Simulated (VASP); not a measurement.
# InAs: single point with LDA

**Experimental background.**

A printed reference work, data compilation reports, for a bulk crystal of InAs at 4.2 K: band gap 0.418 eV (direct).

InAs:

```
CELL_PARAMETERS angstrom
0.00000 3.01800 3.01800
3.01800 0.00000 3.01800
3.01800 3.01800 0.00000
ATOMIC_POSITIONS crystal
In 0.00000 0.00000 0.00000
As 0.25000 0.25000 0.25000
```

| Item | Value |
| --- | --- |
| Program | VASP 6.6.1 |
| Task | single point |
| Functional | LDA |
| Potentials or basis | VASP PAW LDA potentials, release 64 (In_d, As) |
| Cutoff | 500 eV |
| k mesh | 6 × 6 × 6 |
| Occupations | gaussian, width 0.1 eV |
| Spin | no spin polarisation |

The pressure is -0.1 GPa. The band gap on the k mesh is zero (filled and empty bands touch).

Levels at points of the mesh, in eV from the Fermi level:
```csv
k point,band 7,band 8,band 9,band 10,band 11,band 12
"(0.00, 0.00, 0.00)",-0.40,-0.03,-0.03,-0.03,3.79,3.79
"(0.50, 0.00, 0.00)",-5.90,-1.04,-1.04,0.78,4.57,4.57
"(0.50, 0.50, 0.00)",-5.98,-2.40,-2.40,1.37,1.92,9.00
```

Wall time 9.2 s on 1 thread of Intel(R) Xeon(R) Processor (Emerald Rapids) (shared host), peak memory 0.16 GiB.

Measured gap of InAs: 0.418 eV (direct; 4.2 K; a printed reference work, data compilation). This calculation gives 0.00 eV (-0.42 eV). Spin-orbit coupling on As, In is left out. The value is that of LDA on a finite k mesh, which can miss the band edges, without temperature or zero-point motion. Semilocal functionals fall short of measured gaps as a rule.

Caveat: semilocal functionals underestimate gaps, and a narrow one can read as zero; spin-orbit coupling is left out, which moves the levels of the heavy elements.
